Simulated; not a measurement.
A relaxed cell of P3C is given with its symmetry left out. The cell was found from a proposed guess, not taken from experiment.

All numbers below come from DFT PBE, scalar-relativistic, plane waves, PAW. Cutoff 420 eV, Γ-centred mesh, Gaussian smearing, no spin polarisation.

```
CELL_PARAMETERS angstrom
4.50747 0.00000 0.00000
0.00000 6.30818 0.00000
-2.14915 0.00000 5.28930
ATOMIC_POSITIONS crystal
P 0.83754 0.50000 0.80283
P 0.54034 0.77838 0.81243
P 0.54034 0.22162 0.81243
P 0.16246 0.50000 0.19717
P 0.45966 0.77838 0.18757
P 0.45966 0.22162 0.18757
C 0.16144 0.00000 0.06757
C 0.83856 0.00000 0.93243
```

The zero of energy is the elements' standard structures at the same level; no fitted shifts are applied. The references include black phosphorus.

(1) Find its symmetry and describe it.

(2) How far does it lie from the elements in energy?

(3) Is it a metal?

Answers

(1) P2/m (No. 10). Conventional cell: a = 4.507 Å, b = 6.308 Å, c = 5.709 Å, β = 112.1°. Around P on a site of symmetry m lie 3 P at 2.18–2.22 Å; P on a site of symmetry 1 has 1 C at 1.88 Å and 2 P at 2.22–2.30 Å; C is surrounded by 1 C at 1.37 Å and 2 P at 1.88 Å.

(2) +0.327 eV/atom. A positive value: parting into the elements would lower its energy.

(3) No, the gap on the 10×6×8 mesh is 0.06 eV.

The last run used a 10×6×8 mesh (in the run's order of axes) for its 8-atom cell and Gaussian smearing of 0.01 eV. Weakly bound directions are ill-defined at this level, which has no dispersion term. The reference forms of C and P are held partly by dispersion forces, which this level lacks. Small gaps are read on the mesh alone, and bands can cross between its points. A later test with randomly moved atoms came back to the same energy, though modes that don't fit the test's cell weren't probed.

Time and hardware: 3 of the runs behind this (PBE cell relaxation; inputs of 8 atoms) took 60 s to 8.3 min of wall time each, on one thread of Intel Xeon Platinum 8259CL (Skylake/Cascade Lake). Launch command: `dft run input.yaml --threads 1 --pin off --max-ram 2560MiB --backend cpu --events-out ev --progress --plain --runs-dir out`. The hosts were shared, so the times are rough. The program was a development build.
